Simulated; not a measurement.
A crystal relaxed with r2SCAN in a plane-wave code has space group I-42m (No. 121) and a = 5.652 Å, c = 11.264 Å.

| atom | site | x | y | z |
| --- | --- | --- | --- | --- |
| P | 4d | 0.5000 | 0.0000 | 0.2500 |
| Al | 8i | 0.2681 | 0.7319 | 0.1318 |
| P | 2b | 0.5000 | 0.5000 | 0.0000 |
| Xx | 2a | 0.0000 | 0.0000 | 0.0000 |

r2SCAN gives an indirect gap of 1.42 eV, from Γ to M; the least direct gap is 1.53 eV at Γ. With HSE06 the valence top lies at Γ and the conduction bottom at M, 1.74 eV higher; the smallest vertical gap, at Γ, is 1.84 eV. Meshes: r2SCAN 6×6×6, HSE06 4×4×4.

**Question.** Which element is Xx?
A. Ta
B. Nb
C. V
D. Sb

**Answer.** D. Xx is Sb: Al4SbP3 as one 8-atom ordering (I-42m) on the zincblende lattice. P has 4 Al at 2.41 Å; Al has 3 P at 2.37–2.41 Å and 1 Sb at 2.61 Å; P has 4 Al at 2.37 Å; Sb has 4 Al at 2.61 Å.

The calculation is spin-unpolarised, and the structure need not be a phase that has been made.

Spin-orbit coupling is left out, which matters wherever the heavy atoms make up the band edges.

Time and hardware: 6 timed runs behind this (inputs of 8 atoms) took 8.6 s to 2 min of wall time each (median 26 s), on 4 threads of Arm Neoverse V2. The hosts were shared with other jobs. The program was a development build.
